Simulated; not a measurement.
# Two states of NiSbCO

```
CELL_PARAMETERS angstrom
3.71706 -0.02149 -0.04695
-0.02149 3.79747 -0.00781
-0.09400 -0.01564 7.57093
ATOMIC_POSITIONS crystal
Sb 0.26364 0.26207 0.14545
Sb 0.74009 0.75360 0.85292
Ni 0.77588 0.24164 0.49484
Ni 0.26262 0.75784 0.51496
O 0.77499 0.25685 0.02135
O 0.25648 0.74154 0.00074
C 0.24028 0.26351 0.62149
C 0.76344 0.75944 0.37637
```

The numbers come from plane-wave PAW DFT: r2SCAN, with U_eff = 4.45 eV on Ni d (all-electron-ortho-atomic projectors), 500 eV, 5×5×3 (shifted by 0.5, 0.5, 0.5 steps) k points, fermi-dirac occupations (width 0.0301 eV). Nothing was relaxed.

State A: Ni3 down, Ni4 down (collinear spin). State B: no moments (collinear spin).

Task: Which state is lower, and how do they differ?

Result: State A is lower by 15.0 meV an atom at zero smearing.

```csv
state,free energy (meV/atom),largest moment in a small sphere (μB),net moment (μB/cell),gap on mesh (eV),pressure (GPa),largest force (eV/Å)
A,0.0,0.87,1.30,metal,-0.7,3.36
B,15.0,0.00,0.00,metal,-5.0,3.27
```

Origin: a cell with some sites substituted, so it need not be a known compound. Caveats: another magnetic order, which this cell may not hold, can open a gap; the k mesh is coarse if the cell is a metal; atoms or cell far from equilibrium; the input typed no starting moments.

Of two timed runs behind this (inputs of 8 atoms), the shorter needed 2.6 min of wall time and the longer 5.8 min, on one thread (processor not recorded). The program was a development build.
